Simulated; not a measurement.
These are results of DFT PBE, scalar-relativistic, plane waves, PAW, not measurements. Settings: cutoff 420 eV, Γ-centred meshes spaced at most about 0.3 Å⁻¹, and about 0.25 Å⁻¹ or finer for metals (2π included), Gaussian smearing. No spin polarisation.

These are static total energies at zero pressure.

Two relaxed structures of MgZn2Te3:

A.

Space group P3m1 (No. 156). a = 4.440 Å, b = 4.440 Å, c = 10.941 Å, α = 90.00°, β = 90.00°, γ = 120.00°
```tsv
atom	site	symmetry	x	y	z
Mg	1b	3m.	0.3333	0.6667	0.3346
Zn	1a	3m.	0.0000	0.0000	0.9946
Zn	1c	3m.	0.6667	0.3333	0.6721
Te	1a	3m.	0.0000	0.0000	0.2395
Te	1c	3m.	0.6667	0.3333	0.9166
Te	1b	3m.	0.3333	0.6667	0.5926
```

B.

Space group P-3m1 (No. 164). a = 4.121 Å, b = 4.121 Å, c = 10.195 Å, α = 90.00°, β = 90.00°, γ = 120.00°
| atom | site | symmetry | x | y | z |
| --- | --- | --- | --- | --- | --- |
| Mg | 1a | -3m. | 0.0000 | 0.0000 | 0.0000 |
| Zn | 2d | 3m. | 0.3333 | 0.6667 | 0.3365 |
| Te | 1b | -3m. | 0.0000 | 0.0000 | 0.5000 |
| Te | 2d | 3m. | 0.3333 | 0.6667 | 0.8250 |

**Question.** Which would you expect to be lower, and how large is the difference?

**Answer.** A is lower, by 232 meV/atom. A has Mg and Zn ordered on zinc blende sites, space group P3m1 (No. 156), 31.1 Å³/atom and a gap of 1.22 eV on its mesh; B has Mg and Zn ordered on rock salt sites, space group P-3m1 (No. 164), 25.0 Å³/atom and no gap. Counting Te atoms around Mg and Zn (those within 1.25 times the shortest such distance or 1.15 times the sum of covalent radii, 1.27 where that leaves under three), A has Mg 4, Zn 4 and B has Mg 6, Zn 6. The lower one is the more open, so pressure narrows the difference. In A, around Mg lie 4 Te at 2.77–2.82 Å; around Zn on its first site lie 4 Te at 2.68–2.70 Å; Te on its first site is surrounded by 1 Zn at 2.68 Å and 3 Mg at 2.77 Å; 3 more sites not described. In B, Mg has 6 Te at 2.97 Å; Zn has 6 Te at 2.89–2.91 Å; Te on a site of symmetry -3m has 6 Zn at 2.91 Å; 1 more site not described. Both come from invented guesses. Shaken at random and relaxed again, A came back.

Spin–orbit coupling, which can matter for Te, is left out. Kohn–Sham gaps at this level usually fall short of measured ones. The missing spin–orbit coupling can work the other way here. Cells without such a test can be saddle points.
